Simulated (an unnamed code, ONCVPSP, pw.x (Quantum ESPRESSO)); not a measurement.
**I: does the ONCV potential hold in the solid?**

I, optimised norm-conserving Vanderbilt (ONCV), made with ONCVPSP 4.0.1.1 (patched build) (PBE, scalar-relativistic). Core [Ar] 3d10, reference 4s2 4p6 4d10 5s2 5p5. Waves: 4s+5s: rc 1.00 bohr, ncon 4, nbas 8, qcut 11.5 1/bohr, 2 projectors; 4p+5p: rc 1.25 bohr, ncon 4, nbas 9, qcut 12.7 1/bohr, 2 projectors; 4d: rc 1.50 bohr, ncon 3, nbas 7, qcut 12.2 1/bohr, 2 projectors, debl 2.8 Ha. Local part: polynomial inside 0.90 bohr (lpopt 5, dvloc0 6 Ha). Core correction: none.

Crystal test: fcc I in pw.x 7.5, no spin, 11³ k-points, Fermi–Dirac smearing 0.01 Ry, cutoffs 150/600 Ry. The lattice is a test structure that the element need not adopt, and mesh and smearing are coarse.

pw.x input:

```
&control
  calculation='scf', prefix='x', pseudo_dir='./', outdir='./tmp', tstress=.true., disk_io='low'
/
&system
  ibrav=0, nat=1, ntyp=1, ecutwfc=150, ecutrho=600, nbnd=21,
  occupations='smearing', smearing='fd', degauss=0.01
/
&electrons
  conv_thr=1e-09, mixing_beta=0.4, electron_maxstep=70
/
ATOMIC_SPECIES
I 1.0 I.UPF
CELL_PARAMETERS angstrom
  0.00000000 2.61327042 2.61327042
  2.61327042 0.00000000 2.61327042
  2.61327042 2.61327042 0.00000000
ATOMIC_POSITIONS crystal
I 0.0000 0.0000 0.0000
K_POINTS automatic
11 11 11 0 0 0
```

```bash
pw.x < I.scf.in > I.scf.out
```

Task: How does the run end?

Result: It converges; the pressure is 0.11 GPa against -0.05 GPa from all-electron LAPW.  The log shows:

```
Message from routine setup:
     using ibrav=0 with symmetry is DISCOURAGED, use correct ibrav instead
     lattice parameter (alat)  =       6.9839  a.u.
     unit-cell volume          =     240.8683 (a.u.)^3
     number of electrons       =        25.00
     number of Kohn-Sham states=           21
     kinetic-energy cutoff     =     150.0000  Ry
     charge density cutoff     =     600.0000  Ry
     scf convergence threshold =      1.0E-09
     Exchange-correlation= PBE
     number of k points=    56  Fermi-Dirac smearing, width (Ry)=  0.0100
     iteration #  1     ecut=   150.00 Ry     beta= 0.40
     total energy              =    -592.68539352 Ry
     estimated scf accuracy    <       0.00060466 Ry
     iteration #  2     ecut=   150.00 Ry     beta= 0.40
     total energy              =    -592.68543131 Ry
     estimated scf accuracy    <       0.00012642 Ry
     iteration #  3     ecut=   150.00 Ry     beta= 0.40
     total energy              =    -592.68544778 Ry
     estimated scf accuracy    <       0.00000656 Ry
     iteration #  4     ecut=   150.00 Ry     beta= 0.40
     total energy              =    -592.68544912 Ry
     estimated scf accuracy    <       0.00000026 Ry
     iteration #  5     ecut=   150.00 Ry     beta= 0.40
     total energy              =    -592.68544915 Ry
     estimated scf accuracy    <       0.00000021 Ry
     iteration #  6     ecut=   150.00 Ry     beta= 0.40
     the Fermi energy is     8.4136 ev
!    total energy              =    -592.68544918 Ry
     estimated scf accuracy    <          9.7E-10 Ry
     smearing contrib. (-TS)   =      -0.00699502 Ry
     The total energy is F=E-TS. E is the sum of the following terms:
     one-electron contribution =    -475.26318220 Ry
     hartree contribution      =     216.44880136 Ry
     xc contribution           =     -43.73377982 Ry
     ewald contribution        =    -290.13029351 Ry
     convergence has been achieved in   6 iterations
          total   stress  (Ry/bohr**3)                   (kbar)     P=        1.11
```

Time and hardware: one of the runs behind this, made with ONCVPSP, took 5.6 s on one thread of Arm Neoverse N1. Launch command: `oncvpsp.x < I.dat > I.out`. The host was shared, so the time is rough.
